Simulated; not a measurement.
## Charge transition levels of a Se vacancy in rocksalt PbSe

Supercell of 63 atoms (a = 12.200 Å, b = 12.200 Å, c = 12.200 Å, α = 90.00°, β = 90.00°, γ = 90.00°), the single k point (¼, ¼, ¼) without its symmetry partners, the program with PAW and plane waves, without spin–orbit coupling. Each charge state was relaxed with PBEsol; other functionals are single points on PBEsol atoms; where several starts ran, each row takes the lowest. The valence top and gap of the host come from the perfect supercell at Γ, which can miss a band edge that doesn't fold there. Energies hold the monopole and alignment terms (assumed dielectric constant 210) and put the Fermi level at the host's valence top.

PBEsol (host gap 0.11 eV):

| charge | energy less that of q = +2 (eV) | moment (μB) | nearest atoms to the placed atom or the middle of the vacant sites (Å) |
| --- | --- | --- | --- |
| +2 | 0.000 | 0.0 | Pb 3.23, Pb 3.23, Pb 3.23, Pb 3.24, Pb 3.24, Pb 3.24 |
| +1 | 0.151 | 1.0 | Pb 3.08, Pb 3.09, Pb 3.09, Pb 3.12, Pb 3.13, Pb 3.13 |
| 0 | 0.122 | 0 (no spin) | Pb 2.96, Pb 2.97, Pb 2.97, Pb 2.97, Pb 2.97, Pb 2.97 |

**Question.** Where do the PBEsol transition levels lie? A level (q/q′) is [E(q′) − E(q)]/(q − q′).

**Answer.** Among the charges computed, from the valence top: (+2/0) at 0.06 eV. The state +1 is never the lowest among those computed.

r²SCAN (host gap 0.52 eV):

| charge | energy less that of q = +2 (eV) | moment (μB) | nearest atoms to the placed atom or the middle of the vacant sites (Å) |
| --- | --- | --- | --- |
| +2 | 0.000 | 0.0 | Pb 3.23, Pb 3.23, Pb 3.23, Pb 3.24, Pb 3.24, Pb 3.24 |
| +1 | 0.187 | 1.0 | Pb 3.08, Pb 3.09, Pb 3.09, Pb 3.12, Pb 3.13, Pb 3.13 |
| 0 | 0.231 | 0 (no spin) | Pb 2.96, Pb 2.97, Pb 2.97, Pb 2.97, Pb 2.97, Pb 2.97 |

**Question.** Where do the r²SCAN transition levels lie? A level (q/q′) is [E(q′) − E(q)]/(q − q′).

**Answer.** Among the charges computed, from the valence top: (+2/0) at 0.12 eV. The state +1 is never the lowest among those computed.

HSE06 (host gap 0.71 eV):

```
charge  energy less that of q = +2 (eV)  moment (μB)  nearest atoms to the placed atom or the middle of the vacant sites (Å)
    +2                            0.000  0 (no spin)                    Pb 3.23, Pb 3.23, Pb 3.23, Pb 3.24, Pb 3.24, Pb 3.24
     0                            0.578  0 (no spin)                    Pb 2.96, Pb 2.97, Pb 2.97, Pb 2.97, Pb 2.97, Pb 2.97
```

**Question.** Where do the HSE06 transition levels lie? A level (q/q′) is [E(q′) − E(q)]/(q − q′).

**Answer.** Among the charges computed, from the valence top: (+2/0) at 0.29 eV, across charges that are missing here (it is a level only if those are never the lowest).

A level within a few tenths of an eV of an edge may be shallow, or near the edge only because that functional's gap is too small. A cell of this size at one k point can't place a shallow carrier.

Each state relaxed from few starts and may have missed a lower structure; the nearest atoms show where the structure changes with the charge.

PBEsol closes or nearly closes the host's gap, so its charge states and levels have no sound basis.

The alignment term reaches 0.49 eV here, and the levels are uncertain by a good part of that.

Spin–orbit coupling would shift the host's band edges by tenths of an eV or more.

The Pb atoms around the vacancy move inward as electrons are added, from about 3.23 Å at +2 to 2.96–2.97 Å in the neutral state. Removing Se leaves Pb 6p orbitals pointing into the empty site. Electrons in their in-phase combination bind the Pb atoms together across it, while emptying it leaves cations that repel one another and are drawn towards their remaining Se neighbours. This relaxation favours adding electrons in pairs, which probably helps to disfavour +1 in r²SCAN, but the small energy differences don't establish negative-U behaviour, and HSE06 doesn't test it.

The HSE06 level at 0.29 eV lies near the middle of its gap and, taken literally, describes a deep double donor. That conflicts with the well-known n-type conductivity of Se-deficient PbSe, where the vacancies readily release electrons. The likely cause is the missing spin–orbit coupling, which would lower the Pb 6p conduction band towards the donor level, although the defect state, itself of Pb 6p character, would shift too.

Run times: 20 timed runs behind this took 1.6 s to 2.6 min of wall time each (median 19 s), on 2 to 8 threads of various AMD EPYC, Arm Neoverse and Intel Xeon processors (where recorded), plus one NVIDIA GB200 or GB300 or H100 GPU for 17 of the runs. For example: PBEsol relaxation (2 runs, 63 atoms), 8.1 to 19 s each on one NVIDIA GB300 GPU, with 8 threads; r2SCAN single point (7 runs), 1.8 to 47 s each on 2 to 8 threads, plus one NVIDIA GB300 or H100 GPU for 6 of the runs; PBEsol single point (4 runs), 1.6 to 36 s each on 2 to 8 threads, plus one NVIDIA GB300 or H100 GPU for 3 of the runs; HSE06 single point (6 runs), 6 s to 2.6 min each on 2 to 8 threads, plus one NVIDIA GB200 or GB300 or H100 GPU for 5 of the runs. Launch command of the longest: `dft run in.yaml --threads 4 --pin off --max-ram 61750MiB --runs-dir r --events-out ev --progress --plain --backend cuda --devices 0, --max-vram 37GiB`. The times give a sense of scale, and aren't a controlled comparison. Some machines were shared with other jobs. The program was a development build.
